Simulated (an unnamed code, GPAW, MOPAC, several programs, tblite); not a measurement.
**MoSSe (Janus 1T monolayer) from semi-empirical methods to plane-wave DFT**

A free-standing Janus 1T monolayer of MoSSe, relaxed with r2SCAN in the unnamed code, was computed with several methods. In-plane lattice: a = 3.253 Å, b = 3.253 Å, γ = 120.0°; thickness between the outer nuclei 3.25 Å. Mo has 3 S at 2.41 Å and 3 Se at 2.56 Å; S has 3 Mo at 2.41 Å; Se has 3 Mo at 2.56 Å. The calculation is spin-unpolarised, and the structure need not be a phase that has been made.

```cif
data_structure
_symmetry_space_group_name_H-M 'P 1'
_symmetry_Int_Tables_number 1
_cell_length_a 3.2525
_cell_length_b 3.2525
_cell_length_c 30.2914
_cell_angle_alpha 90.000
_cell_angle_beta 90.000
_cell_angle_gamma 120.000
_cell_volume 277.52
loop_
_atom_site_label
_atom_site_type_symbol
_atom_site_fract_x
_atom_site_fract_y
_atom_site_fract_z
_atom_site_occupancy
Mo1 Mo 0.00000 0.00000 0.29962 1
S1 S 0.33333 0.66667 0.34954 1
Se1 Se 0.66667 0.33333 0.24218 1
```
The sheet repeats along a and b alone.

Gaps and times are for a single point on this cell. Times are rough, from shared hosts (Arm Neoverse V2), and each method has its own mesh and cell size. PM7 (MOPAC): levels, charges or heat of formation failed a check of plausibility, so no values are given. PM7 (MOPAC), GFN1-xTB (tblite), GFN2-xTB (tblite) treat a cluster of cells at its zone centre, which samples few k points: where these miss a band edge, the gap comes out too large for that reason alone. Gaps from k meshes are read at a limited set of points (mesh, symmetry points, PBE's band edges), so each method's own least gap may be somewhat smaller. xTB and the PM methods were fitted mostly to molecules, and can miss a solid's gap by electronvolts. Minimal bases can be far off for gaps. d marks a direct gap, i an indirect one (no mark: not told apart).

```tsv
method	kind	gap (eV)	atoms computed	processor time
GFN1-xTB (tblite)	tight binding	0.18	27	–
GFN2-xTB (tblite)	tight binding	0.17	27	–
light PBE (260 eV and a coarse mesh)	light plane-wave	overlap 0.20	3	3.6 s
PBE	semilocal	overlap 0.21	3	13 s
PBE/single zeta (GPAW)	small basis	overlap 0.20	3	–
r2SCAN	semilocal	overlap 0.29	3	32 s
PM7 (MOPAC)	semi-empirical	–	27	–
```

With PBE and r2SCAN the bands overlap or touch, or nearly. Semilocal functionals can close a real gap, so this doesn't show a metal; small gaps of other methods may in turn close between the points read or with spin-orbit coupling, and the solid may be a semimetal.

The runs are scalar-relativistic, without spin-orbit coupling.
